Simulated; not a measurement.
Level of theory: DFT PBE, scalar-relativistic, plane waves, PAW. All cells share a 420 eV cutoff and Γ-centred k meshes spaced about 0.3 Å⁻¹ or finer (0.25 for metals, 2π included). No spin polarisation.

Relaxed forms of InAg4Cl3:

Cell 1.

```
CELL_PARAMETERS angstrom
3.71623 2.14556 5.11337
-3.71623 2.14556 5.11337
0.00000 -4.29113 5.11337
ATOMIC_POSITIONS crystal
In 0.19466 0.19466 0.19466
Ag 0.52648 0.52648 0.52648
Ag 0.54783 0.92246 0.54783
Ag 0.54783 0.54783 0.92246
Ag 0.92246 0.54783 0.54783
Cl 0.24783 0.73709 0.24783
Cl 0.24783 0.24783 0.73709
Cl 0.73709 0.24783 0.24783
```

Cell 2.

```
CELL_PARAMETERS angstrom
3.00329 1.73395 6.81413
-3.00329 1.73395 6.81413
0.00000 -3.46790 6.81413
ATOMIC_POSITIONS crystal
In 0.91462 0.91462 0.91462
Ag 0.62976 0.09080 0.62976
Ag 0.09080 0.62976 0.62976
Ag 0.62976 0.62976 0.09080
Ag 0.67340 0.67340 0.67340
Cl 0.35761 0.35761 0.35761
Cl 0.55241 0.55241 0.55241
Cl 0.15232 0.15232 0.15232
```

Cell 3.

```
CELL_PARAMETERS angstrom
3.48626 0.00000 0.00000
0.00000 6.80842 0.00000
0.00000 0.00000 8.17624
ATOMIC_POSITIONS crystal
In 0.50000 0.00000 0.50000
Ag 0.00000 0.79972 0.74185
Ag 0.00000 0.20028 0.25815
Ag 0.00000 0.20028 0.74185
Ag 0.00000 0.79972 0.25815
Cl 0.50000 0.50000 0.25600
Cl 0.50000 0.50000 0.74400
Cl 0.50000 0.00000 0.00000
```

Their energies and Kohn–Sham gaps, in order of energy:

| row | ΔE (meV/atom) | gap on mesh (eV) |
| --- | --- | --- |
| a | 0 | 2.26 |
| b | 75 | 1.39 |
| c | 101 | none |

**Question.** Which row belongs to which cell?

**Answer.** Row a is cell 1, row b is cell 2, row c is cell 3. Counting Cl atoms around Ag and In (those within 1.25 times the shortest such distance or 1.15 times the sum of covalent radii; a plus sign parts nearer from farther groups; the shortest distance is added where it is long for a bond; a slash parts the counts of unlike sites): cell 1 (R3m, 30.6 Å³/atom) has In 3, Ag 2/3; cell 2 (R3m, 26.6 Å³/atom) has In 3+6 from 3.5 Å, Ag 1/2+2; cell 3 (Pmmm, 24.3 Å³/atom) has In 6 from 3.9 Å, Ag 2+2.

Gaps are read on each cell's k mesh and can be smaller between its points; Kohn–Sham gaps at this level usually fall short of measured ones, and a small gap can close altogether. The k mesh leaves some 4 meV/atom of noise in the energy of each metallic cell. Trial moments fell under 0.15 μB along the way in Pmmm; another start might hold them. Cells relaxed within their symmetry can be saddle points.

Wall times, where recorded: PBE single point (2 runs, 8 atoms), 45 to 53 s each on one thread; PBE cell relaxation (3 runs, 8 atoms), 83 s to 3.2 min each on one thread; PBE phonon run, 16 min on 3 threads. They ran on Arm Neoverse V2. Launch command of the longest: `dft run input.yaml --threads 3 --pin off --max-ram 7680MiB --backend cpu --events-out ev --progress --plain --runs-dir out`. Each time covers all that its run computed. The hosts were shared, so the times are rough. The program was a development build.
